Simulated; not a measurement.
Squeezing MgAu (CsCl type)

```
CELL_PARAMETERS angstrom
3.30658 0.00000 0.00000
0.00000 3.30658 0.00000
0.00000 0.00000 3.30658
ATOMIC_POSITIONS crystal
Mg 0.00000 0.00000 0.00000
Au 0.50000 0.50000 0.50000
```

The cell comes from a relaxation on PAW files under the same functional, begun from a prototype that needn't be the stable phase.

Its volume is scaled at fixed shape and fractional positions.

Level of theory: DFT with PBE, scalar-relativistic, in the program; a Γ-centred 12×12×12 k mesh, Fermi–Dirac smearing of 0.05 eV, no spin polarisation. LAPW: all electrons, basis error target 0.5 meV/atom; PAW: frozen-core files, cutoff 420 eV.

Energies are extrapolated to zero smearing and count from the unscaled cell; pressure is positive in compression; gaps take the mesh and a band path. No temperature or zero-point motion is included.

Spin–orbit coupling is left out, which matters for the heavy atoms.

```json
{"V/V0": "1.00", "V (Å³/atom)": "18.08", "P LAPW (GPa)": "-0.03", "ΔE LAPW (eV/atom)": "0.000", "P PAW − LAPW (GPa)": "0.02", "ΔE PAW − LAPW (meV/atom)": "0.0"}
{"V/V0": "0.80", "V (Å³/atom)": "14.46", "P LAPW (GPa)": "?", "ΔE LAPW (eV/atom)": "?", "P PAW − LAPW (GPa)": "0.04", "ΔE PAW − LAPW (meV/atom)": "0.8"}
{"V/V0": "0.70", "V (Å³/atom)": "12.65", "P LAPW (GPa)": "68.6", "ΔE LAPW (eV/atom)": "0.819", "P PAW − LAPW (GPa)": "0.05", "ΔE PAW − LAPW (meV/atom)": "1.3"}
```

(1) Fill in "ΔE LAPW (eV/atom)" for the row "0.80".

(2) Fill in "P LAPW (GPa)" for the row "0.80".

(3) From the table, what is the rise of the enthalpy H = E + pV up to the last row, and how stiff is the crystal between the last two rows?

(4) How do the Löwdin populations by LAPW change from the unscaled cell to the last row?

Answers

(1) 0.281.

(2) 31.0.

(3) ΔH = 0.819 eV + (68.6 GPa × 12.65 Å³ + 0.03 GPa × 18.08 Å³) × 0.006242 eV/(GPa·Å³) = 6.24 eV/atom, of which pV makes 87 %. The mean bulk modulus there is −ΔP/Δln V = 281 GPa.

(4) Au 6s 1.51 → 1.47 electrons an atom. These are projections on the shells that the free atoms fill; 0.57 e a cell lies outside them at the start and 0.64 e at the end.

Timing: 6 timed runs behind this (inputs of 2 atoms) needed 11 to 34 s of wall time each (median 21 s), on one thread of Arm Neoverse V1. Launch command: `dft run input.yaml --threads 1 --pin off --max-ram 2048MiB --backend cpu --events-out ev --progress --plain --runs-dir out`. The hosts were shared, so the times are rough. The program was a development build.
